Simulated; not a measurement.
Level of theory: DFT PBE, scalar-relativistic, plane waves, PAW. Cutoff 420 eV, Γ-centred meshes of about 0.25 Å⁻¹ or finer for metals and 0.3 Å⁻¹ for insulators (2π included), Gaussian smearing. These runs have no spin polarisation.

A search over trial structures of Al4Ni gave this relaxed cell.

```
CELL_PARAMETERS angstrom
4.07101 0.00000 0.00000
0.00000 4.07101 0.00000
0.00000 0.00000 9.51189
ATOMIC_POSITIONS crystal
Al 0.00000 0.00000 0.00000
Al 0.50000 0.50000 0.00000
Al 0.00000 0.50000 0.50149
Al 0.50000 0.00000 0.49851
Al 0.00000 0.00000 0.29053
Al 0.50000 0.50000 0.29053
Al 0.50000 0.50000 0.70947
Al 0.00000 0.00000 0.70947
Ni 0.00000 0.50000 0.15036
Ni 0.50000 0.00000 0.84964
```

Question: Is this structure dynamically stable?

Answer: As far as tested, yes. The phonons on a 2×2×1 q mesh of the computed 10-atom cell show no imaginary mode. (Phonon run: 8×8×4 k mesh, Gaussian smearing of 0.10 eV.) With atoms moved at random, it ended within 5 meV/atom of its own energy, in a cell of lower symmetry. The optical modes at Γ run from 96 to 326 cm⁻¹, and the highest mode on the mesh lies at 353 cm⁻¹. Al on a site of symmetry -4m2 is surrounded by 4 Ni at 2.49 Å and 6 Al at 2.76–2.88 Å; Al on a site of symmetry 4mm is surrounded by 12 Al at 2.84–2.88 Å and 1 Ni at 3.34 Å; Al on a site of symmetry 2mm has 2 Ni at 2.43 Å and 9 Al at 2.76–2.88 Å; Ni has 8 Al at 2.43–2.49 Å and 1 Al at 3.34 Å.

Spin polarisation was left out, though Ni can carry moments; a magnetic state may lie lower. Phonons of metals hang on the k mesh and the smearing.

Wall times, where recorded: PBE cell relaxation (10 atoms), 3 min on one thread; PBE phonon run, 5.7 min on 3 threads. They ran on Intel Xeon Platinum 8375C (Ice Lake). Launch command of the longer: `dft run input.yaml --threads 3 --pin off --max-ram 7680MiB --backend cpu --events-out ev --progress --plain --runs-dir out`. This isn't a like-for-like benchmark. The hosts were shared with other jobs. The program was a development build.
